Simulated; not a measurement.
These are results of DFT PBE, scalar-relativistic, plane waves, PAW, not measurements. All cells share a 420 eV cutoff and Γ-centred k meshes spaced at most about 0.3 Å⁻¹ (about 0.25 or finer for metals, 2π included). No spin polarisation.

These are static total energies at zero pressure.

Compare these two cells of AlGa2Sb3, each relaxed at this level.

A. Space group P3m1 (No. 156), trigonal, a = 4.397 Å, c = 10.767 Å. Al has 4 Sb at 2.69–2.70 Å; around Ga on its first site lie 4 Sb at 2.69 Å; around Ga on its second site lie 4 Sb at 2.69–2.70 Å; Sb on its first site has 4 Ga at 2.69 Å; around Sb on its second site lie 3 Ga at 2.69 Å and 1 Al at 2.70 Å; 1 more site not described.

B. Space group P3m1 (No. 156), trigonal, a = 4.383 Å, c = 21.664 Å. Al on its first site has 4 Sb at 2.69–2.71 Å; Al on its second site is surrounded by 4 Sb at 2.69–2.71 Å; around Ga on its first site lie 4 Sb at 2.69–2.70 Å; Ga on its second site has 4 Sb at 2.69–2.70 Å; Sb on its first site is surrounded by 3 Ga at 2.69 Å and 1 Al at 2.71 Å; 7 more sites not described.

Question: Which is lower in energy, and by how much?

Answer: A is lower, by 11 meV/atom. A has Al and Ga ordered on zinc blende sites, space group P3m1 (No. 156), 30.1 Å³/atom and a gap of 0.06 eV on its mesh; B has Al and Ga ordered on wurtzite sites, space group P3m1 (No. 156), 30.0 Å³/atom and no gap. Both come from invented guesses. Shaken at random and relaxed again, A came back. Shaken at random and relaxed again, B came back. Checks on A: no imaginary mode on a 2×2×1 q mesh.

The k mesh leaves some 4 meV/atom of noise in the energy of each metallic cell. Spin–orbit coupling, which can matter for Sb, is left out. The zero gap of P3m1 at 30.0 Å³/atom may come from the functional, which often closes small gaps.
